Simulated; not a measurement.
**rocksalt-structured LaS**

**The experiment.** The Crystallography Open Database holds a cell as deposited of cubic LaS (space group Fm-3m), temperature not stated (1970): a = 5.854 Å, 25.08 Å³/atom.

Computed with an electronic-structure code (plane waves, PAW, 420 eV cutoff): PBE, scalar-relativistic, no spin polarisation, Γ-centred 10×10×10 mesh, 0.05 eV Gaussian smearing; PAW files: the program's generated set soft_2.

```xyz
2
Lattice="0.0000 2.9412 2.9412 2.9412 0.0000 2.9412 2.9412 2.9412 0.0000" Properties=species:S:1:pos:R:3 pbc="T T T"
La    2.9412    2.9412    2.9412
S     0.0000    0.0000    0.0000
```

The start was a prototype's sites filled with these elements; the Crystallography Open Database holds the compound in this structure.

The geometry was relaxed with PBE and stays fixed; the gap of the first row includes a band path, the others are on their meshes. A negative pressure means that the level wants a smaller cell.

| level | k-mesh | gap (eV) | P (GPa) | f electrons (Löwdin) | rough cost (core-min) |
| --- | --- | --- | --- | --- | --- |
| PBE | 10×10×10 | metal | 0.0 | 0.26 | – |
| LDA | 10×10×10 | metal | -4.9 | 0.26 | 0.08 |
| r²SCAN | 10×10×10, 500 eV | metal | 0.3 | 0.23 | 0.21 |

Task: And under PBEsol (10×10×10): gap, pressure?

Result: Gap zero (metallic), pressure -3.2 GPa; cost roughly 5 core-seconds.

Task: What do the gap and the pressure become under PBE with spin–orbit coupling (10×10×10)?

Result: Gap zero (metallic), pressure 0.0 GPa; cost roughly 30 core-seconds.

**Why the levels differ.**

To first order a pressure P at this geometry moves the equilibrium volume by ΔV/V ≈ P/B0, with B0 = 80 GPa from PBE's equation of state: r²SCAN 0.27/80.2 = +0.3 %, about 25.5 Å³/atom; PBEsol −3.24/80.2 = −4.0 %, about 24.4 Å³/atom; LDA −4.92/80.2 = −6.1 %, about 23.9 Å³/atom (from 25.44). These are estimates, not relaxations, and those over 6 % overshoot where the cell shrinks, since it stiffens.

The database's cell has 25.08 Å³/atom; among these estimates PBE comes closest, with r²SCAN about as close.

The pressures rise from LDA over PBEsol to PBE. The gradient terms favour an uneven density and so weaken the binding; PBEsol's are smaller than PBE's, and LDA has none.

**Against experiment.** PBE gives 5.882 Å and 25.44 Å³/atom, +1.5 % in volume (+0.5 % in length) from the database's cell. PBE usually overestimates volumes by a few per cent.

The cell is a metal with an odd number of electrons, and spin polarisation wasn't tried.

Pressures are a third of the stress tensor's trace; costs are rough, on shared cores (Arm Neoverse N1).

LaS is best read as La³⁺ and S²⁻ with one electron per formula unit left over. The sulfur 3p band is full, and the extra electron enters a broad conduction band of mainly La 5d character, which makes the compound a metal, unlike the divalent sulfides EuS and YbS, where the 4f shell holds that electron. The f count of 0.23 to 0.26 fits this picture: it probably reflects hybridisation with sulfur 3p and tails of neighbouring orbitals in the projection, not an occupied 4f level.

That every level gives a metal is no independent test of the functionals, because an odd electron count per primitive cell without spin polarisation rules out a band gap. Spin–orbit coupling leaves the pressure at 0.0 GPa, as expected when the 4f shell is essentially empty and the bonding rests on sulfur 3p and wide 5d bands. The f count doesn't show how far above the Fermi level the empty 4f states lie, which semilocal functionals tend to place too low.
